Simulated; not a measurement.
MgHg3Te4 as one 8-atom ordering (P-43m) on the zincblende lattice, relaxed with r2SCAN. It is cubic, P-43m (No. 215); a = 6.546 Å in the conventional setting, 35.06 Å³ an atom. Around Mg lie 4 Te at 2.80 Å; around Te lie 1 Mg at 2.80 Å and 3 Hg at 2.85 Å; around Hg lie 4 Te at 2.85 Å.

```yaml
crystal:
  lattice:
    - [6.54560, 0.00000, 0.00000]
    - [0.00000, 6.54560, 0.00000]
    - [0.00000, 0.00000, 6.54560]
  atoms:
    - { symbol: Mg, position: [0.00000, 0.00000, 0.00000] }
    - { symbol: Te, position: [0.24720, 0.24720, 0.24720] }
    - { symbol: Hg, position: [0.50000, 0.50000, 0.00000] }
    - { symbol: Te, position: [0.75280, 0.75280, 0.24720] }
    - { symbol: Hg, position: [0.50000, 0.00000, 0.50000] }
    - { symbol: Te, position: [0.75280, 0.24720, 0.75280] }
    - { symbol: Hg, position: [0.00000, 0.50000, 0.50000] }
    - { symbol: Te, position: [0.24720, 0.75280, 0.75280] }
```

The questions ask for values computed with a plane-wave code on this geometry. Non-magnetic throughout. Whether this structure exists isn't addressed.

Question: Is there a gap with PBE, and of what kind?

Answer: PBE gives a gap of zero: filled and empty bands touch at Γ.

Question: How does the gap change from PBE to PBE+SOC (4×4×4)?

Answer: PBE+SOC gives a gap of zero: filled and empty bands touch at Γ.

Question: How does the gap change from PBE to r2SCAN (4×4×4)?

Answer: With r2SCAN the gap is 0.35 eV and direct, at Γ.

Question: How does the gap change from PBE to HSE06 (2×2×2)?

Answer: With HSE06 the gap is 0.74 eV and direct, at Γ.

Question: What do these levels agree on?

Answer: The levels disagree on the kind of gap: direct with r2SCAN, HSE06; zero gap with PBE, PBE+SOC.

Only the levels marked +SOC include spin-orbit coupling.

The meshes of the hybrids are coarse, so their gaps aren't converged to the digits shown.

Timing: 6 timed runs behind this (inputs of 8 atoms) needed 8.8 to 58 s of wall time each (median 26 s), on 2 threads of AMD EPYC 7R13 (Zen 3), plus one NVIDIA H100 GPU for 2 of the runs. For example: r2SCAN single point, 16 s on 2 threads; PBE relaxation, 26 s on 2 threads; PBE band structure, 27 s on 2 threads; HSE06 single point, 32 s on one NVIDIA H100 GPU, with 2 threads; r2SCAN relaxation, 58 s on 2 threads. Each time covers all that its run computed. The hosts were shared, and the program was a development build.
